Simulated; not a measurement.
Structure: Cd2SeO, ordered on the rocksalt lattice (R-3m) with 4 atoms a cell, at its r2SCAN minimum. The symmetry is R-3m (No. 166, trigonal); a = 3.682 Å, c = 18.031 Å in the conventional setting, 17.64 Å³ an atom. Around O lie 6 Cd at 2.46 Å; around Se lie 6 Cd at 2.77 Å; around Cd lie 3 O at 2.46 Å and 3 Se at 2.77 Å.

```yaml
crystal:
  lattice:
    - [1.84076, 1.06276, 6.01048]
    - [-1.84076, 1.06276, 6.01048]
    - [0.00000, -2.12552, 6.01048]
  atoms:
    - { symbol: O, position: [0.00000, 0.00000, 0.00000] }
    - { symbol: Se, position: [0.50000, 0.50000, 0.50000] }
    - { symbol: Cd, position: [0.26474, 0.26474, 0.26474] }
    - { symbol: Cd, position: [0.73526, 0.73526, 0.73526] }
```

The questions ask for values computed with a plane-wave code on this geometry. Values at 0 K without nuclear motion; no magnetic order is allowed, and the phase may be a hypothetical one.

(1) What gap does r2SCAN give, and where are the band edges?

(2) What does PBE give for the gap (8×8×8 mesh)?

(3) Estimate the gap with PBE+SOC on 8×8×8.

Results:

(1) With r2SCAN the bands overlap by 0.22 eV (counted from 1, band 31 peaks at Γ and band 32 bottoms out at F–Γ (0.75 of the way from F)): no gap.

(2) PBE gives no gap: the lowest nominally empty band dips 0.26 eV below the top of the last filled one (its bottom at F–Γ (0.75 of the way from F), the top at Γ), so the cell is a metal or semimetal at this level.

(3) PBE+SOC gives no gap: the lowest nominally empty band dips 0.29 eV below the top of the last filled one (its bottom at F–Γ (0.75 of the way from F), the top at Γ–T (0.75 of the way from Γ)), so the cell is a metal or semimetal at this level. Spin-orbit coupling itself accounts for -0.02 eV.

Only the levels marked +SOC include spin-orbit coupling.

Where an edge lies off the special points, it is a point of the mesh or the k point where a search put PBE's edge or least direct gap, reused for the other functionals, whose own edges may lie a little apart.

Run times: 5 timed runs behind this (inputs of 4 atoms) took 6 to 59 s of wall time each (median 36 s), on 2 threads (processor not recorded). For example: PBE band structure, 6 s; r2SCAN single point, 11 s; PBE relaxation, 36 s; r2SCAN relaxation, 59 s. Each time covers all that its run computed. The program was a development build.
